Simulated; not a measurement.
# TiO (element-swapped structure): how the settings move a single-point run

Question: which choices in the input matter for TiO (element-swapped structure)?

Method: reference: DFT PBE+U, plane waves, PAW, scalar-relativistic, collinear spin.

## 1. The system as given

It takes space group Fm-3m (No. 225, cubic). Conventional cell: a = 4.516 Å, b = 4.516 Å, c = 4.516 Å, α = 90.00°, β = 90.00°, γ = 90.00°. Ti (site symmetry m-3m) is surrounded by 6 O at 2.26 Å. O (site symmetry m-3m) has 6 Ti at 2.26 Å as nearest neighbours.

Coordinates:

```
Ti O
1.0
     0.00000    2.25811    2.25811
     2.25811    0.00000    2.25811
     2.25811    2.25811    0.00000
Ti O
1 1
Cartesian
  0.0000 0.0000 0.0000
  2.2581 2.2581 2.2581
```

## 2. The reference run

Contents of input.yaml:

```yaml
crystal:
  lattice:
    - [0.0, 2.25811378, 2.25811378]
    - [2.25811378, 0.0, 2.25811378]
    - [2.25811378, 2.25811378, 0.0]
  atoms:
    - { symbol: Ti, position: [0.0, 0.0, 0.0], spin: 1.4 }
    - { symbol: O, position: [0.5, 0.5, 0.5] }
kpoints:
  mp_grid: { grid: [7, 7, 7], shift: [0, 0, 0] }
magnetization:
  spin_polarized: true
scf:
  occupations: { method: fermi_dirac, width: 0.0645 }
hamiltonian:
  pseudopotentials: { kind: paw }
  xc: pbe
  hubbard:
    projectors: all-electron-ortho-atomic
    sites: [{ species: Ti, l: d, u_eff: 5.33 }]
basis:
  ecutwfc: 420
output:
  forces: true
  stress: true
  eigenvalues: true
```

On the command line:

```sh
$ dft run input.yaml --threads 1 --pin off --max-ram 2560MiB --backend cpu --events-out ev --progress --plain --runs-dir out
```

The log of the run (excerpt; [...] marks lines left out):

```text
Warning: RAYON_NUM_THREADS=1 ignored (pool sized by the plan → 1); use --threads N
Ti: projections on atomic orbitals take those of the free atom [Ne] 3s2 3p6 3d2 4s2, of charge +0.00 (hamiltonian.pseudopotentials.projection_atoms); the dataset's partial waves leave at most 4.1e-7 of an orbital's norm unspanned inside its sphere
O: projections on atomic orbitals take those of the free atom [He] 2s2 2p4, of charge +0.00 (hamiltonian.pseudopotentials.projection_atoms); the dataset's partial waves leave at most 1.9e-8 of an orbital's norm unspanned inside its sphere
[...]
Pseudopotentials: kind: paw
Pseudopotential: Ti, paw, valence charge 12, recommended cutoff 420 eV (normal), Ti.paw
Pseudopotential: O, paw, valence charge 6, recommended cutoff 420 eV (normal), O.paw
Functional definition: PBE
[...]
Crystal: 2 atoms, lattice volume = 23.029 Å³
Basis set: ecut = 420 eV, 459 PW (Γ), exchange–correlation on 48×48×48 points (8 copies of the dense FFT grid, shifted against one another)
Bands: 14, of which v1, the nominal top of the filled ones, is band 9 counted from 1 (8 counted from 0)
Symmetry: 48 space group operations
Space group: Fm-3m (ITA 225), of the structure as read, at distance tolerance 2.8e-5 Å
Magnetic group: BNS 225.116 (UNI 1618), of the structure as read, at distance tolerance 2.8e-5 Å
k-points: 20 of 343
[...]
Starting moments: Σ|m| = 1.4 μB on 1 of 2 sites
[...]
SCF iter   3: F=-3066.069677 eV  HF=-3066.069677 eV  |F-HF|=1.02e-8  |Δ(HF+E_count)|=   1.91e-6  Δρ=4.85e-6 (↑4.85e-6 ↓4.10e-6)  dr2=1.34e-8  dr2_m=3.58e-10  M=2.000 μB ∫|m|=2.013 μB  ethr=5.56e-10  ⟨swp⟩=1.0  Hψ=8000  notcnv=0
an SCF along what the orbitals of the run's state read of its open shells (or to have them read: on a GPU, or by another smearing), with 44 of the crystal's symmetry operations given up (100 k-points in place of 20), reached no lower state that the run goes on to. This is no proof of a minimum
SCF converged after 2 iterations
Magnetization: 2.0000 μB (10.0000 up, 8.0000 down)
Absolute magnetization: 2.0105 μB (∫|ρ↑−ρ↓|, with the PAW one-centre terms)
Spin contamination: 0.0033 ħ² per cell (⟨S²⟩ above its minimum at these occupations)
Per-site moments (μB) at R_I (Å): [(1.4477505762239422, 0.93147193425), (0.03760940212698631, 0.93147193425)]
Free energy (F): -3066.069677 eV
[...]
E sigma→0 (E₀):  -3066.069675 eV
Entropy (-TS):   -0.000003 eV (-0.001 meV/atom)
Fermi energy:    13.605765 eV
[...]
--- Forces (eV/Å), atoms counted from 1 ---
  atom   1  Ti    -0.00000000    -0.00000000    -0.00000000
  atom   2  O      0.00000000     0.00000000    -0.00000000
[...]
--- Stress (GPa, compression-positive) ---
        8.296308      -0.078501      -0.078501
       -0.078501       8.296308      -0.078501
       -0.078501      -0.078501       8.296308
  P = ⅓ Tr σ = 8.2963 GPa (82.963 kbar)
--- Band table (eV; the first three rows and the last of 88) ---
  k-point 0 ↑: bands = ["-43.6643", "-19.9961", "-19.7638", "-19.7638", "-6.1752", "10.0369", "10.0369", "10.0832", "10.5386", "10.5386", "14.0812", "15.9118", "16.9562", "16.9562", "25.7604", "31.3352", "31.3352", "31.5751"]
[...]
Occupation matrices written to <dir>
```

It took 23 s on 1 thread of Arm Neoverse V2, shared host; peak memory 0.53 GiB.

## 3. Changed: eigensolver.kind davidson, xc_grid 1

input.yaml, as its differences from that of step 2:

```diff
@@ -14,2 +14,3 @@
   occupations: { method: fermi_dirac, width: 0.0645 }
+  eigensolver: { kind: davidson }
 hamiltonian:
@@ -22,2 +23,3 @@
   ecutwfc: 420
+  xc_grid: 1
 output:
@@ -26 +28,5 @@
   eigenvalues: true
+  write_density: true
+  write_potential: true
+  elf: true
+  volumetric_format: npy
```

On the command line:

```sh
$ dft run input.yaml --threads 1 --pin off --max-ram 2560MiB --backend cpu --events-out ev --progress --plain --runs-dir out
```

The log of the run (excerpt; [...] marks lines left out):

```text
Warning: RAYON_NUM_THREADS=1 ignored (pool sized by the plan → 1); use --threads N
Ti: projections on atomic orbitals take those of the free atom [Ne] 3s2 3p6 3d2 4s2, of charge +0.00 (hamiltonian.pseudopotentials.projection_atoms); the dataset's partial waves leave at most 4.1e-7 of an orbital's norm unspanned inside its sphere
O: projections on atomic orbitals take those of the free atom [He] 2s2 2p4, of charge +0.00 (hamiltonian.pseudopotentials.projection_atoms); the dataset's partial waves leave at most 1.9e-8 of an orbital's norm unspanned inside its sphere
[...]
[... 4 set-up lines as earlier in the session ...]
[...]
Spin contamination: 0.0033 ħ² per cell (⟨S²⟩ above its minimum at these occupations)
Per-site moments (μB) at R_I (Å): [(1.4477477123137992, 0.93147193425), (0.03761270147144594, 0.93147193425)]
Free energy (F): -3066.069670 eV
[...]
E sigma→0 (E₀):  -3066.069669 eV
Entropy (-TS):   -0.000003 eV (-0.001 meV/atom)
Fermi energy:    13.605759 eV
[...]
--- Forces (eV/Å), atoms counted from 1 ---
  atom   1  Ti    -0.00000000    -0.00000000    -0.00000000
  atom   2  O      0.00000000     0.00000000     0.00000000
[...]
--- Stress (GPa, compression-positive) ---
        8.297207      -0.078377      -0.078377
       -0.078377       8.297207      -0.078377
       -0.078377      -0.078377       8.297207
  P = ⅓ Tr σ = 8.2972 GPa (82.972 kbar)
--- Band table (eV; the first three rows and the last of 88) ---
  k-point 0 ↑: bands = ["-43.6643", "-19.9961", "-19.7637", "-19.7637", "-6.1753", "10.0369", "10.0369", "10.0831", "10.5386", "10.5386", "14.0812", "15.9118", "16.9562", "16.9562", "25.7604", "31.3351", "31.3351", "31.5750"]
[...]
Occupation matrices written to <dir>
```

Wall time 22 s (1 thread of Arm Neoverse V2, shared host); peak memory 0.51 GiB.

Changing the solver and numerical grids leaves the energy as it was (0.0 meV/atom). Its first SCF ended 0.946 eV higher; the search for a lower state found the one reported.

## 4. Variant: eigensolver.kind davidson, scf.algorithm direct_min, basis.precision f64, xc_grid 2

input.yaml, as its differences from that of step 2:

```diff
@@ -14,2 +14,4 @@
   occupations: { method: fermi_dirac, width: 0.0645 }
+  eigensolver: { kind: davidson }
+  algorithm: direct_min
 hamiltonian:
@@ -22,2 +24,4 @@
   ecutwfc: 420
+  precision: f64
+  xc_grid: 2
 output:
```

On the command line:

```sh
$ dft run input.yaml --threads 1 --pin off --max-ram 2560MiB --backend cpu --events-out ev --progress --plain --runs-dir out
```

The log of the run (excerpt; [...] marks lines left out):

```text
Warning: RAYON_NUM_THREADS=1 ignored (pool sized by the plan → 1); use --threads N
Ti: projections on atomic orbitals take those of the free atom [Ne] 3s2 3p6 3d2 4s2, of charge +0.00 (hamiltonian.pseudopotentials.projection_atoms); the dataset's partial waves leave at most 4.1e-7 of an orbital's norm unspanned inside its sphere
O: projections on atomic orbitals take those of the free atom [He] 2s2 2p4, of charge +0.00 (hamiltonian.pseudopotentials.projection_atoms); the dataset's partial waves leave at most 1.9e-8 of an orbital's norm unspanned inside its sphere
[...]
[... 4 set-up lines as earlier in the session ...]
[...]
Spin contamination: 0.0033 ħ² per cell (⟨S²⟩ above its minimum at these occupations)
Per-site moments (μB) at R_I (Å): [(1.4477517605633552, 0.93147193425), (0.03760976513278469, 0.93147193425)]
Free energy (F): -3066.069677 eV
[...]
E sigma→0 (E₀):  -3066.069675 eV
Entropy (-TS):   -0.000003 eV (-0.001 meV/atom)
Fermi energy:    13.605754 eV
[...]
--- Forces (eV/Å), atoms counted from 1 ---
  atom   1  Ti     0.00000000    -0.00000000    -0.00000000
  atom   2  O      0.00000000     0.00000000     0.00000000
[...]
--- Stress (GPa, compression-positive) ---
        8.296307      -0.078504      -0.078504
       -0.078504       8.296307      -0.078504
       -0.078504      -0.078504       8.296307
  P = ⅓ Tr σ = 8.2963 GPa (82.963 kbar)
--- Band table (eV; the first three rows and the last of 88) ---
  k-point 0 ↑: bands = ["-43.6643", "-19.9962", "-19.7638", "-19.7638", "-6.1753", "10.0369", "10.0369", "10.0832", "10.5386", "10.5386", "14.0812", "15.9118", "16.9561", "16.9561", "25.7604", "31.3352", "31.3352", "31.5751"]
[...]
Occupation matrices written to <dir>
```

Wall time 25 s (1 thread of Arm Neoverse V2, shared host); peak memory 0.51 GiB.

With the changed solver and arithmetic precision the energy agrees within 0.5 meV/atom. Cost: 27 SCF cycles against 28.

## 5. Changed: starting moments, n_extra_bands 4

input.yaml, as its differences from that of step 2:

```diff
@@ -6,4 +6,4 @@
   atoms:
-    - { symbol: Ti, position: [0.0, 0.0, 0.0], spin: 1.4 }
-    - { symbol: O, position: [0.5, 0.5, 0.5] }
+    - { symbol: Ti, position: [0.0, 0.0, 0.0], spin: 2.0 }
+    - { symbol: O, position: [0.5, 0.5, 0.5], spin: 0.5 }
 kpoints:
@@ -14,2 +14,3 @@
   occupations: { method: fermi_dirac, width: 0.0645 }
+  n_extra_bands: 4
 hamiltonian:
```

On the command line:

```sh
$ dft run input.yaml --threads 1 --pin off --max-ram 2560MiB --backend cpu --events-out ev --progress --plain --runs-dir out
```

The log of the run (excerpt; [...] marks lines left out):

```text
Warning: the band count 13 (scf.n_extra_bands) hosts the net moment |M| = 2.5000 μB (N_el = 18) but caps the reachable moment at 2·n_bands − N_el = 8.0000 μB, below the 15 bands that the automatic rule leaves for it — a moment growing past the seed, or the majority channel's smearing [...]
Warning: RAYON_NUM_THREADS=1 ignored (pool sized by the plan → 1); use --threads N
Ti: projections on atomic orbitals take those of the free atom [Ne] 3s2 3p6 3d2 4s2, of charge +0.00 (hamiltonian.pseudopotentials.projection_atoms); the dataset's partial waves leave at most 4.1e-7 of an orbital's norm unspanned inside its sphere
O: projections on atomic orbitals take those of the free atom [He] 2s2 2p4, of charge +0.00 (hamiltonian.pseudopotentials.projection_atoms); the dataset's partial waves leave at most 1.9e-8 of an orbital's norm unspanned inside its sphere
scf.n_extra_bands = 4 over 9 filled bands (N_el = 18.0): the run solves 13 bands
[...]
[... 1 set-up line as earlier in the session ...]
[...]
SCF converged after 2 iterations
Magnetization: 2.0000 μB (10.0000 up, 8.0000 down)
Absolute magnetization: 2.0105 μB (∫|ρ↑−ρ↓|, with the PAW one-centre terms)
Spin contamination: 0.0033 ħ² per cell (⟨S²⟩ above its minimum at these occupations)
Per-site moments (μB) at R_I (Å): [(1.4477496511733252, 0.93147193425), (0.03760584258409857, 0.93147193425)]
Free energy (F): -3066.069677 eV
[...]
E sigma→0 (E₀):  -3066.069675 eV
Entropy (-TS):   -0.000003 eV (-0.001 meV/atom)
Fermi energy:    13.605783 eV
[...]
--- Forces (eV/Å), atoms counted from 1 ---
  atom   1  Ti     0.00000000     0.00000000    -0.00000000
  atom   2  O      0.00000000     0.00000000     0.00000000
[...]
--- Stress (GPa, compression-positive) ---
        8.296225      -0.078289      -0.078289
       -0.078289       8.296225      -0.078289
       -0.078289      -0.078289       8.296225
  P = ⅓ Tr σ = 8.2962 GPa (82.962 kbar)
--- Band table (eV; the first three rows and the last of 88) ---
  k-point 0 ↑: bands = ["-43.6643", "-19.9961", "-19.7637", "-19.7637", "-6.1752", "10.0370", "10.0370", "10.0832", "10.5386", "10.5386", "14.0812", "15.9118", "16.9562"]
[...]
Occupation matrices written to <dir>
```

It took 20 s on 1 thread of Arm Neoverse V2, shared host; peak memory 0.47 GiB.

The changed input (spin start and band count) leaves the energy the same to the digits printed. Its first SCF ended 0.946 eV higher; the search for a lower state found the one reported. Cost: 26 SCF cycles against 28.

## 6. A further run, with the input changed

input.yaml, as its differences from that of step 2:

```diff
@@ -12,4 +12,6 @@
   spin_polarized: true
+  initial_magnetization: 40
 scf:
   occupations: { method: fermi_dirac, width: 0.0645 }
+  max_iter: 50
 hamiltonian:
```

On the command line:

```sh
$ dft run input.yaml --threads 1 --pin off --max-ram 2560MiB --backend cpu --events-out ev --progress --plain --runs-dir out
```

The log of the run (excerpt; [...] marks lines left out):

```text
Warning: where an SCF of this run starts from atoms to list the orders of its open shells, O (site 1, from 0) starts with 2.00 μB on its 2p shell, in the place of the 38.60 μB that the deck gives it: its open shells can hold no more by Hund's first rule. To start from spheres of the given [...]
Warning: RAYON_NUM_THREADS=1 ignored (pool sized by the plan → 1); use --threads N
Ti: projections on atomic orbitals take those of the free atom [Ne] 3s2 3p6 3d2 4s2, of charge +0.00 (hamiltonian.pseudopotentials.projection_atoms); the dataset's partial waves leave at most 4.1e-7 of an orbital's norm unspanned inside its sphere
O: projections on atomic orbitals take those of the free atom [He] 2s2 2p4, of charge +0.00 (hamiltonian.pseudopotentials.projection_atoms); the dataset's partial waves leave at most 1.9e-8 of an orbital's norm unspanned inside its sphere
[...]
[... 2 set-up lines as earlier in the session ...]
[...]
SCF converged after 3 iterations
Magnetization: 2.0000 μB (10.0000 up, 8.0000 down)
Absolute magnetization: 2.0105 μB (∫|ρ↑−ρ↓|, with the PAW one-centre terms)
Spin contamination: 0.0033 ħ² per cell (⟨S²⟩ above its minimum at these occupations)
Per-site moments (μB) at R_I (Å): [(1.4477508173202156, 0.93147193425), (0.03761023695418113, 0.93147193425)]
Free energy (F): -3066.069677 eV
[...]
E sigma→0 (E₀):  -3066.069675 eV
Entropy (-TS):   -0.000003 eV (-0.001 meV/atom)
Fermi energy:    13.605757 eV
[...]
--- Forces (eV/Å), atoms counted from 1 ---
  atom   1  Ti    -0.00000000     0.00000000     0.00000000
  atom   2  O      0.00000000     0.00000000     0.00000000
[...]
--- Stress (GPa, compression-positive) ---
        8.296244      -0.078450      -0.078450
       -0.078450       8.296244      -0.078450
       -0.078450      -0.078450       8.296244
  P = ⅓ Tr σ = 8.2962 GPa (82.962 kbar)
--- Band table (eV; the first three rows and the last of 88) ---
[...]
Occupation matrices written to <dir>
```

It took 32 s on 1 thread of Arm Neoverse V2, shared host; peak memory 0.66 GiB.

## 7. Can this result be trusted?

The program finished normally, with warnings (given moment on shells, reached outside group, seeded moment not kept). Its log warns: «where an SCF of this run starts from atoms to list the orders of its open shells, O (site 1, from 0) starts with 2.00 μB on its 2p shell ...»

In the input, magnetization.initial_magnetization is 40. What could go wrong: unrealistic starting moment. The run ends with a total moment of 2.00 μB. No harm here: the energy lies within 1 meV an atom of the sound run's.

To undo it: delete magnetization.initial_magnetization (the default then holds).

The changed input (spin start) leaves the energy the same to the digits printed. Its first SCF ended 0.946 eV higher; the search for a lower state found the one reported. Cost: 27 SCF cycles against 28.

## 8. Comparison

| run | ending | energy change | pressure (GPa) | abs. moment (μB) | force (eV/Å) | cycles | time |
| --- | --- | --- | --- | --- | --- | --- | --- |
| reference | converged | 0 | 8.3 | 2.01 | 0.00 | 28 | 23 s |
| 1: eigensolver.kind davidson, xc_grid 1 | converged | 0.0 meV/atom | 8.3 | 2.01 | 0.00 | 28 | 22 s |
| 2: eigensolver.kind davidson, scf.algorithm direct_min, basis.precision f64, xc_grid 2 | converged | 0.0 meV/atom | 8.3 | 2.01 | 0.00 | 27 | 25 s |
| 3: starting moments, n_extra_bands 4 | converged | 0.0 meV/atom | 8.3 | 2.01 | 0.00 | 26 | 20 s |
| 4: initial_magnetization 40 | converged | 0.0 meV/atom | 8.3 | 2.01 | 0.00 | 27 | 32 s |

Times don't compare one to one where runs were asked for different outputs or read a saved state (see the inputs); cycles may leave out searches for a lower state.

Residual by cycle in the longest SCF loop of each run; runs are numbered as in the table. The quantity is the density residual dr2, in eV.

| cycle | reference | run 1 | run 2 | run 3 | run 4 |
| --- | --- | --- | --- | --- | --- |
| 1 | 1.55 | 1.55 | 1.55 | 1.79 | 8.22 |
| 2 | 0.387 | 0.398 | 0.398 | 0.388 | 0.101 |
| 4 | 0.00518 | 0.00555 | 0.00555 | 0.00464 | 0.244 |
| 5 | 2.2e-4 | 3.9e-4 | 3.9e-4 | 5.3e-5 | 0.0427 |
| 6 | 4.1e-5 | 3.8e-5 | 3.8e-5 | 4.8e-5 | 0.00138 |
| 8 | 1.9e-5 | 2.6e-5 | 2.6e-5 | 5.5e-6 | 7.3e-4 |
| 9 | 3.3e-5 | 1.5e-5 | 1.5e-5 | 8.4e-4 | 0.0695 |
| 11 | 2.3e-5 | 1.7e-5 | 1.7e-5 | 3.7e-7 | 4.2e-6 |
| 12 | 1.4e-4 | 1.6e-4 | 2.8e-5 | 1.2e-7 | 4.8e-6 |
| 13 | 1.0e-6 | 9.7e-7 | 4.1e-7 | 7.3e-8 | 1.0e-6 |
| 15 | 4.0e-9 | 2.6e-9 | 9.5e-10 | - | 1.3e-10 |
| 16 | 3.3e-9 | 3.6e-9 | - | - | - |

What this shows: Of the converged runs whose energies compare with the reference's, none moves it noticeably.

The reference is no final answer either: its magnetic state comes from one start and may not be the lowest; the structure is made up and not relaxed.
